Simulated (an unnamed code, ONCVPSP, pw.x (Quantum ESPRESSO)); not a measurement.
**La (bcc): variants of one ONCV potential in the solid**

- Element: La
- Generator: ONCVPSP 4.0.1.1 (patched build)
- Type: optimised norm-conserving Vanderbilt (ONCV)
- Functional: PBE
- Relativity: scalar-relativistic
- Frozen core: [Xe]
- Valence charge: 3
- Reference configuration: 5d1 6s2
- Partial waves: 6s: rc 4.00 bohr, ncon 5, nbas 9, qcut 1.3 1/bohr, 2 projectors, debl 0.9 Ha; p scattering state at 0.3 Ha: rc 4.25 bohr, ncon 3, nbas 6, qcut 1.7 1/bohr, 1 projector; 5d: rc 2.95 bohr, ncon 4, nbas 8, qcut 3 1/bohr, 2 projectors, debl 3.3 Ha; f scattering state at 0.02 Ha: rc 3.25 bohr, ncon 3, nbas 6, qcut 3.4 1/bohr, 2 projectors, debl 1.5 Ha
- Local potential: polynomial inside 2.60 bohr (lpopt 3, dvloc0 2 Ha)
- Core correction: Teter function, fcfact 5, rcfact 1.45

In the p channel the program set the typed energies aside and used 0.050 Ha. In the f channel the program set the typed energies aside and used -0.160, 1.340 Ha.

Crystal test: bcc La in pw.x 7.5, no spin, 11³ k-points, Fermi–Dirac smearing 0.01 Ry, cutoffs set for each file from its atomic test. The reference is all-electron LAPW (unnamed code) with the same functional, mesh and smearing; V0 and B0 come from Birch–Murnaghan fits to the pressures at five volumes. Errors are pseudo minus all-electron; Δ is the rms difference of the E(V) curves that follow from these fits, minima aligned, over ±6 % about the mean V0. Mesh and smearing are coarse, so the numbers serve the comparison and aren't converged zero-temperature values; the lattice is a test structure that the element need not adopt.

All-electron: a0 = 4.241 Å (V0 = 38.13 Å³/atom), B0 = 25.4 GPa.

Base: The largest radius (4.25 bohr) exceeds half the bond length (3.46 bohr), so the spheres overlap, which is one possible source of error among others. This is a poor potential for the solid. The generator flags a localised state at positive energy (s at 36 eV).

A dash in a converged row means that the minimum lies outside the volumes sampled.

| change | cutoffs (Ry) | pw.x | a0 (Å) | a0 error (%) | B0 error (%) | Δ (meV/atom) | mean pressure error (GPa) |
| --- | --- | --- | --- | --- | --- | --- | --- |
| base | 55/220 | converged; energies reset by the program | 4.272 | +0.73 | -1.6 | 4.6 | +0.55 |
| core correction Teter function, fcfact 3.7, rcfact 1.45 | 55/220 | converged; energies reset by the program | 4.273 | +0.76 | -4.0 | 4.7 | +0.55 |
| s: ncon 4, nbas 8 | 55/220 | converged; energies reset by the program | 4.274 | +0.80 | -1.8 | 5.0 | +0.60 |
| local potential polynomial inside 1.62 bohr (lpopt 3, dvloc0 2 Ha) | 55/220 | converged; bound ghost; energies reset by the program | – | – | – | – | -1.23 |
| d: rc 3.14 | 50/200 | converged; energies reset by the program | 4.276 | +0.84 | -1.5 | 5.2 | +0.64 |

(1) Give the row for: all radii but the core radius scaled by about 1.19 (s 4.78, p 5.08, d 3.52, f 3.88 bohr); local potential polynomial inside 3.10 bohr (lpopt 3, dvloc0 2 Ha).

Answers

(1) pw.x: failed after 1 of 5 volumes (c_bands: too many bands are not converged).

Cost: 6 of the runs behind this (ONCVPSP) took 6.1 to 6.5 s of wall time each (median 6.2 s), on one thread of Arm Neoverse V1. Launch command: `oncvpsp.x < La.dat > La.out`. The machines were shared, so the times are rough.
